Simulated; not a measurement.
**LaZn (CsCl type): other levels of theory at one geometry**

One table from this session's results is given with a row withheld; the runs are named, their logs left out.

Computed with an electronic-structure code (DFT at several levels, plane waves, PAW, unless a step's input says otherwise).

2 further runs of the same task are left out: 1 that didn't finish, 1 set aside as unsound or not needed.

## The structure to begin with

Symmetry: Pm-3m, No. 221, cubic system. The conventional cell has a = 3.762 Å, b = 3.762 Å, c = 3.762 Å, α = 90.00°, β = 90.00°, γ = 90.00°. Around La (site symmetry m-3m) lie 8 Zn at 3.26 Å. Zn (site symmetry m-3m) is surrounded by 8 La at 3.26 Å.

Structure file:

```
CELL_PARAMETERS angstrom
3.76246 0.00000 0.00000
0.00000 3.76246 0.00000
0.00000 0.00000 3.76246
ATOMIC_POSITIONS crystal
La 0.00000 0.00000 0.00000
Zn 0.50000 0.50000 0.50000
```

This cell comes from an earlier session at PBE: 26.631 Å³/atom at 0.01 GPa, on a 10×10×10 mesh, a metal on this mesh.

Levels to run: PBE+SOC; r²SCAN; PBEsol; LDA. Hardware: 2 threads of Arm Neoverse V1, shared host.

Set-up of the first run:

Contents of input.yaml:

```yaml
crystal:
  lattice:
    - [3.7624591579, 0.0, 0.0]
    - [0.0, 3.7624591579, 0.0]
    - [0.0, 0.0, 3.7624591579]
  atoms:
    - { symbol: La, position: [0.0, 0.0, 0.0] }
    - { symbol: Zn, position: [0.5, 0.5, 0.5] }
basis:
  ecutwfc: 420
  ecutrho_ratio: 4
kpoints:
  mp_grid: { grid: [10, 10, 10] }
hamiltonian:
  xc: pbe
scf:
  occupations: { method: gaussian, width: 0.05 }
output:
  forces: true
  stress: true
  eigenvalues: true
  populations: true
  hubbard: { sites: [{ species: La, l: f }] }
  dos: { projected: true, de: 0.02 }
  write_density: true
  write_potential: true
  elf: true
  volumetric_format: npy
magnetization:
  noncollinear: true
  spin_orbit: true
```

Launch:

```
$ dft run input.yaml --threads 2 --pin off --max-ram 2662MiB --backend cpu --events-out ev --progress --plain --runs-dir out
```

Among the steps run: PBE+SOC; r²SCAN; PBEsol; LDA.

One of the session's tables, all rows but one given; the rest of the session is left out.

```
  level  pressure (GPa)
    PBE             0.0
    LDA            -4.6
 PBEsol            -2.8
PBE+SOC             0.0
 r²SCAN               ?
```

Estimate the missing values for r²SCAN.

As computed: pressure (GPa): -0.3. In the column «pressure (GPa)» it lies between PBEsol (-2.8) and PBE (0.0).

The pressure runs from -4.6 GPa (LDA) to 0.0 GPa (PBE); a negative pressure means that level wants a smaller cell, a positive one a larger cell. Total energies of different levels have different zeros and can't be compared.

Wall time of the runs with 2 atoms in the input: PBEsol single point, 2.3 s; LDA single point, 2.3 s; r2SCAN single point, 6.3 s; PBE single point, 12 s; PBE single point with spin-orbit coupling, 20 s. They ran on 2 threads of Arm Neoverse V1. This isn't a like-for-like benchmark. The machines were shared, so the times are rough. The program was a development build.
